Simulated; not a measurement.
Theory: DFT PBE, scalar-relativistic, plane waves, PAW. Settings: cutoff 420 eV, Γ-centred meshes spaced at most about 0.3 Å⁻¹, and about 0.25 Å⁻¹ or finer for metals (2π included), Gaussian smearing. No spin polarisation.

All energies are static (0 K, no zero-point motion).

Two forms of ZrNb2N3 were relaxed alike.

A. Space group Immm (No. 71), orthorhombic, a = 3.153 Å, b = 4.465 Å, c = 9.593 Å. Zr has 6 N at 2.23 Å, 10 Nb at 3.11–3.21 Å and 2 Zr at 3.15 Å; Nb has 6 N at 2.20–2.31 Å, 6 Nb at 3.08–3.15 Å and 5 Zr at 3.11–3.21 Å; around N on a site of symmetry mm2 lie 4 Nb at 2.20–2.24 Å and 2 Zr at 2.23 Å; N on a site of symmetry mmm has 2 Zr at 2.23 Å and 4 Nb at 2.31 Å.

B. Space group P6_3/mmc (No. 194), hexagonal, a = 3.055 Å, c = 16.694 Å. Around Zr lie 6 N at 2.27 Å, 6 Zr at 3.06 Å and 6 Nb at 3.26 Å; Nb is surrounded by 6 N at 2.20–2.27 Å, 1 Nb at 2.87 Å, 6 Nb at 3.06 Å and 3 Zr at 3.26 Å; N on a site of symmetry -6m2 has 6 Nb at 2.27 Å; around N on a site of symmetry 3m lie 3 Nb at 2.20 Å and 3 Zr at 2.27 Å.

Question: Which form is favoured at zero pressure, and by what margin per atom?

Answer: B is lower, by 37 meV/atom. A has Zr and Nb ordered on rock salt sites, space group Immm (No. 71), 11.3 Å³/atom and no gap on its mesh; B has space group P6_3/mmc (No. 194), 11.2 Å³/atom and no gap. Both come from invented guesses.

Cells relaxed within their symmetry can be saddle points.
